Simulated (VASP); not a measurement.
Write the native input for VASP 6.6.1 that does the following.

```yaml
Task: relaxation of cell and atoms
Functional: PBEsol
Potentials_or_basis: VASP PAW PBE potentials, release 64 (Lu, N)
Cutoff: 600 eV
k_mesh: 16 × 16 × 16
Occupations: gaussian, width 0.1 eV
Spin: no spin polarisation
Dipole_correction: no
Further_INCAR_settings: ALGO = Fast; EDIFF = 1e-06; IBRION = 2; EDIFFG = -0.002; NSW = 100; ISIF = 3
```

The structure of LuN lies in POSCAR:

```
LuN
1.0
    0.0000000000      2.3700000000      2.3700000000
    2.3700000000      0.0000000000      2.3700000000
    2.3700000000      2.3700000000      0.0000000000
Lu N
1 1
Direct
    0.0000000000      0.0000000000      0.0000000000
    0.5000000000      0.5000000000      0.5000000000
```

The cell was built by a generator and needn't be a form met in nature.

These files were run (other wordings do the same):

INCAR

```
PREC = Accurate
ENCUT = 600
EDIFF = 1E-6
ISMEAR = 0
SIGMA = 0.1
LREAL = F
LASPH = T
NELM = 100
ALGO = Fast
ISIF = 3
LWAVE = F
LCHARG = F
GGA = PS
IBRION = 2
NSW = 100
EDIFFG = -0.002
```

KPOINTS

```
regular mesh
0
Gamma
  16 16 16
```

Potentials or basis: VASP PAW PBE potentials, release 64 (Lu, N).

Command:

```sh
$ cat potpaw_PBE.64/Lu/POTCAR potpaw_PBE.64/N/POTCAR > POTCAR
$ mpirun -np 1 vasp_std > vasp.out
```

Results of the run:

```json
{"Relaxed volume": "13.06 Å³/atom", "Relaxed cell": "a = 3.330 Å, b = 3.330 Å, c = 3.330 Å, α = 60.00°, β = 60.00°, γ = 60.00°", "Space group after relaxing (to 0.05 Å)": "Fm-3m (No. 225)", "Energy gained by relaxing": "2.8 meV/atom", "Ionic steps": "26", "Pressure after relaxing": "0.0 GPa", "Band gap on the k mesh": "none (metal or under the smearing width)"}
```

Caveat: the PAW data sets were made with another functional, which shifts forces and pressure a little.

It took 22 min on 1 thread of Intel(R) Xeon(R) Platinum 8488C (Sapphire Rapids) (shared host), peak memory 0.28 GiB.
